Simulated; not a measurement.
**B started in the widest void in zincblende GaAs, 65 atoms, charge +2**

All numbers come from an electronic-structure code (PAW, plane waves, no spin–orbit coupling) at the single k point (¼, ¼, ¼) without its symmetry partners. The atoms were relaxed with PBEsol in a fixed cell; other functionals are single points on those atoms unless said otherwise. The valence top and gap of the host come from its small cell on a dense mesh, with the band extrema sought between the mesh points, lined up by the mean potential, PBEsol gap 0.42 eV, r²SCAN gap 0.99 eV. The charge correction uses an assumed dielectric constant of 12.9.

Relaxed structure:

```
CELL_PARAMETERS angstrom
11.32000 0.00000 0.00000
0.00000 11.32000 0.00000
0.00000 0.00000 11.32000
ATOMIC_POSITIONS crystal
Ga 0.99986 0.99896 0.00027
Ga 0.99847 0.99764 0.49844
Ga 0.00230 0.49946 0.00013
Ga 0.00157 0.49855 0.49875
Ga 0.50030 0.00153 0.00019
Ga 0.49937 0.00072 0.49880
Ga 0.49885 0.49827 0.01645
Ga 0.49374 0.49292 0.49591
Ga 0.24860 0.24776 0.99836
Ga 0.24445 0.24370 0.49415
Ga 0.24972 0.75336 0.00384
Ga 0.24857 0.74781 0.49830
Ga 0.75405 0.24898 0.00370
Ga 0.74862 0.24774 0.49834
Ga 0.75038 0.74955 0.00012
Ga 0.75420 0.75340 0.49939
Ga 0.24871 0.99765 0.24821
Ga 0.24910 0.00072 0.74906
Ga 0.24904 0.49855 0.25127
Ga 0.24616 0.49291 0.74347
Ga 0.75056 0.99897 0.24953
Ga 0.75045 0.00153 0.75004
Ga 0.75038 0.49946 0.25205
Ga 0.76678 0.49826 0.74856
Ga 0.99843 0.24783 0.24817
Ga 0.00163 0.24815 0.74909
Ga 0.99986 0.74962 0.24956
Ga 0.00240 0.74957 0.75005
Ga 0.49941 0.24815 0.25132
Ga 0.49375 0.24541 0.74350
Ga 0.50030 0.74957 0.25213
Ga 0.49913 0.76594 0.74877
As 0.12456 0.12372 0.12418
As 0.12278 0.12187 0.62379
As 0.12668 0.62392 0.12476
As 0.12458 0.62420 0.62407
As 0.62482 0.12581 0.12482
As 0.62503 0.12376 0.62416
As 0.62764 0.62685 0.12814
As 0.61528 0.61441 0.63432
As 0.37068 0.36978 0.12823
As 0.36861 0.36779 0.61836
As 0.37834 0.87464 0.12524
As 0.37070 0.87755 0.62039
As 0.87543 0.37748 0.12518
As 0.87853 0.36976 0.62037
As 0.87501 0.87408 0.12471
As 0.87551 0.87465 0.62810
As 0.37410 0.12187 0.37248
As 0.37441 0.12376 0.87477
As 0.37434 0.62419 0.37433
As 0.38471 0.61437 0.86485
As 0.87444 0.12371 0.37430
As 0.87515 0.12580 0.87451
As 0.87505 0.62392 0.37639
As 0.87840 0.62685 0.87739
As 0.12267 0.37331 0.37237
As 0.12458 0.37355 0.87478
As 0.12454 0.87362 0.37428
As 0.12671 0.87427 0.87447
As 0.62504 0.37354 0.37433
As 0.61495 0.38441 0.86463
As 0.62477 0.87428 0.37640
As 0.62772 0.87764 0.87747
B 0.53078 0.53049 0.78036
```

Chemical potentials μ are those of reference phases of the elements at zero temperature by the same functional (the usual solids, diamond for C, grey Sn, and the molecules H2, N2, O2, F2, Cl2, Br2 and S8).

```
functional  E(defect) − E(host) − Σ nμ + q·E_VBM (eV)  monopole (eV)  alignment (eV)  formation energy at E_F = VBM (eV)  moment (μB)             wall time, shared host
    PBEsol                                       3.51           0.56           -0.07                                4.00          1.0  15 s on NVIDIA GB200 (relaxation)
```

**Question.** Estimate the formation energy and moment that r²SCAN gives on these atoms.

**Answer.** 4.13 eV at E_F = VBM (3.63 eV before the monopole term 0.56 eV and the alignment -0.06 eV), moment 1.0 μB.

**Question.** How does the monopole term follow by hand for this cubic cell?

**Answer.** q²·α·e²/(4πε₀)/(2εL) with the Madelung constant α = 2.837 and e²/4πε₀ = 14.40 eV·Å: 4 × 2.837 × 14.40 / (2 × 12.9 × 11.320) = 0.56 eV.

r²SCAN one-electron levels near the gap (the ten most localised at most), from the host's valence top, not corrected for the charge's images:

| level (eV) | spin | filling | atoms sharing it | element of the atom with most weight |
| --- | --- | --- | --- | --- |
| -0.20 | up | 1.00 | 51.9 | spread |
| -0.20 | up | 1.00 | 52.0 | spread |
| -0.19 | down | 1.00 | 52.0 | spread |
| -0.19 | down | 1.00 | 52.1 | spread |
| -0.03 | up | 1.00 | 17.9 | B |
| 0.44 | down | 0.00 | 20.8 | spread |
| 1.10 | up | 0.00 | 7.4 | B |

All elements are taken at their own reference at once; growth conditions shift these energies, within the limits that competing phases set.

One k point and a cell of this size can leave errors of several tenths of an eV in such numbers.
